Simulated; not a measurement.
The calculation used DFT PBE, scalar-relativistic, plane waves, PAW. All cells share a 420 eV cutoff and Γ-centred k meshes spaced at most about 0.3 Å⁻¹ (2π included). No spin polarisation.

Temperature and zero-point effects are left out.

Task: Which of these relaxed structures of MgZn₂S₃ is the lowest in energy?
A. Space group P-3m1 (No. 164), trigonal, a = 3.643 Å, c = 8.903 Å. Around Mg lie 6 S at 2.60 Å; around Zn lie 6 S at 2.55–2.57 Å; S on a site of symmetry 3m has 3 Zn at 2.55 Å and 3 Mg at 2.60 Å; around S on a site of symmetry -3m lie 6 Zn at 2.57 Å.
B. Space group P3m1 (No. 156), trigonal, a = 3.906 Å, c = 9.590 Å. Around Mg lie 4 S at 2.42–2.47 Å; Zn on its first site has 4 S at 2.36–2.38 Å; Zn on its second site has 4 S at 2.36–2.38 Å; S on its first site is surrounded by 1 Zn at 2.36 Å and 3 Mg at 2.42 Å; 2 more sites not described.

Result: B. The other, A, lies 207 meV/atom higher. Counting S atoms around Mg and Zn (those within 1.25 times the shortest such distance or 1.15 times the sum of covalent radii, 1.27 where that leaves under three): B has Mg 4, Zn 4; A has Mg 6, Zn 6. Both come from invented guesses.

Cells relaxed within their symmetry can be saddle points. Some types were kept out of the candidates beforehand, so the set may lack a known form.
